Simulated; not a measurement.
NaNbS2 from PBE to r2SCAN

```
S Nb Na
1.0
     1.67880    2.90776    0.00000
    -1.67880    2.90776    0.00000
     0.00000    0.00000   14.84259
S Nb Na
4 2 2
Direct
  0.33330 0.33340 0.14100
  0.66660 0.66670 0.64100
  0.33330 0.33340 0.35900
  0.66670 0.66670 0.85900
  0.00000 0.00000 0.25000
  0.00000 0.00000 0.75000
  0.00000 0.00000 0.00000
  0.00000 0.00000 0.50000
```

First run. Method: PBE, PAW datasets, plane waves to 420 eV, 12×12×3 Γ-centred mesh, fermi-dirac occupations of width 0.100 eV. Spin: none.

Second run. Method: r2SCAN, PAW datasets, plane waves to 500 eV, 12×12×3 Γ-centred mesh, fermi-dirac occupations of width 0.100 eV. Spin: none. Both are single points on the same atoms.

Q: How do the results differ?

A: The two runs give:

```csv
quantity,PBE,r2SCAN
gap over mesh and path (eV),0.63,0.83
pressure (GPa),-0.7,-1.6
formation energy (eV/atom),-1.228,-1.410
largest force (eV/Å),0.44,0.44
Bader charge of S (e),-1.12,-1.18
Bader charge of Nb (e),+1.42,+1.51
Bader charge of Na (e),+0.83,+0.85
```

The gap opens by 0.20 eV. The second level makes the bonding more ionic: Nb goes from +1.42 to +1.51 e.

Origin of the cell: a known structure type with other elements put in, at an estimated volume. An invented cell need not be a known compound.

Caveats: the cell is not relaxed; formation energies are at zero smearing against the elements' usual phases under the same functional, gases as free molecules; pressure is positive in compression.

Run times: of two timed runs behind this (inputs of 8 atoms), the shorter took 49 s of wall time and the longer 71 s, on one thread (processor not recorded). The program was a development build.
